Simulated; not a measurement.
**Energy ranking of Ta5Si2Pd structures**

These are results of DFT PBE, scalar-relativistic, plane waves, PAW, not measurements. All cells share a 420 eV cutoff and Γ-centred k meshes spaced at most about 0.3 Å⁻¹ (about 0.25 or finer for metals, 2π included). No spin polarisation.

Energies over the elements count from the elements' standard structures at the same level, with no fitted energy shifts.

All energies are static (0 K, no zero-point motion). Only the structures computed here compete, so a lower one can exist. The k mesh leaves some 4 meV/atom of noise in the energy of each metallic cell. These runs have no spin–orbit coupling, which can matter for Ta.

Invented guesses were relaxed alike, and ends that match in structure were merged. ΔE counts from the first row. Coordination counts Pd or Ta atoms around Si (for each partner element, those within 1.25 times its shortest distance or 1.15 times the sum of covalent radii, where it is the nearest in units of that sum or under 1.3). The ends were matched against large subsets of the Crystallography Open Database and the Materials Project, so a missing match doesn't prove that a structure is unreported.

```csv
#,reached from,type and space group,atoms,Å³/atom,coordination,ΔE (meV/atom),gap on mesh (eV),in databases
1,a cell proposed by chemical analogy,I4/mcm (No. 140),16,16.5,Si 8,0,0.00,no match
2,a cell proposed by chemical analogy,I4/mcm (No. 140),16,16.5,Si 10,8,0.00,no match
3,a cell proposed by chemical analogy,P4/mmm (No. 123),8,16.7,Si 10,203,0.00,no match
```

The lowest: Space group I4/mcm (No. 140), tetragonal, a = 6.714 Å, c = 11.702 Å. Around Ta on a site of symmetry 4/m lie 4 Si at 2.63 Å, 2 Pd at 2.93 Å and 8 Ta at 3.07 Å; Ta on a site of symmetry m has 3 Si at 2.63–2.65 Å, 2 Pd at 2.78 Å, 1 Ta at 2.88 Å, 5 Ta at 3.07–3.19 Å and 5 Ta at 3.51–3.56 Å; Si is surrounded by 1 Si at 2.50 Å and 8 Ta at 2.63–2.65 Å; Pd has 10 Ta at 2.78–2.93 Å. Its energy over the elements is −0.42 eV/atom. It lies below the elements, which doesn't yet make it stable against other compounds or structures. An observed structure of this formula, if there is one, may be missing.

```cif
data_structure
_symmetry_space_group_name_H-M 'I4/mcm'
_symmetry_Int_Tables_number 140
_cell_length_a 6.7136
_cell_length_b 6.7136
_cell_length_c 11.7020
_cell_angle_alpha 90.000
_cell_angle_beta 90.000
_cell_angle_gamma 90.000
_cell_volume 527.43
loop_
_atom_site_label
_atom_site_type_symbol
_atom_site_symmetry_multiplicity
_atom_site_Wyckoff_symbol
_atom_site_fract_x
_atom_site_fract_y
_atom_site_fract_z
_atom_site_occupancy
Ta1 Ta 4 c 0.00000 0.00000 0.00000 1
Ta2 Ta 16 l 0.66169 0.16169 0.35002 1
Si1 Si 8 h 0.36834 0.86834 0.00000 1
Pd1 Pd 4 a 0.50000 0.50000 0.25000 1
```

The second: Space group I4/mcm (No. 140), tetragonal, a = 10.141 Å, c = 5.149 Å. Ta on a site of symmetry m has 2 Si at 2.69–2.71 Å, 2 Pd at 2.74 Å, 1 Ta at 2.83 Å, 2 Si at 2.94 Å, 4 Ta at 3.01–3.16 Å and 4 Ta at 3.34–3.42 Å; around Ta on a site of symmetry -42m lie 2 Ta at 2.57 Å, 4 Si at 2.68 Å and 8 Ta at 3.16 Å; Si is surrounded by 6 Ta at 2.68–2.71 Å and 4 Ta at 2.94 Å; around Pd lie 2 Pd at 2.57 Å and 8 Ta at 2.74 Å. Counting Pd or Ta atoms around Si, the first has Si 8 and the second has Si 10. The first holds Si–Si pairs (shortest 2.50 Å); in the second the shortest Si–Si distance is 3.57 Å. Cells relaxed within their symmetry can be saddle points.

Space group I4/mcm (No. 140). a = 10.141 Å, b = 10.141 Å, c = 5.149 Å, α = 90.00°, β = 90.00°, γ = 90.00°
```json
{"atom": "Ta", "site": "16k", "symmetry": "m..", "x": "0.0770", "y": "0.2257", "z": "0.0000"}
{"atom": "Ta", "site": "4b", "symmetry": "-42m", "x": "0.0000", "y": "0.5000", "z": "0.2500"}
{"atom": "Si", "site": "8h", "symmetry": "m.2m", "x": "0.8364", "y": "0.3364", "z": "0.0000"}
{"atom": "Pd", "site": "4a", "symmetry": "422", "x": "0.0000", "y": "0.0000", "z": "0.7500"}
```

Some structure types and database cells were kept out of the candidates from the start, so a known form may be missing.
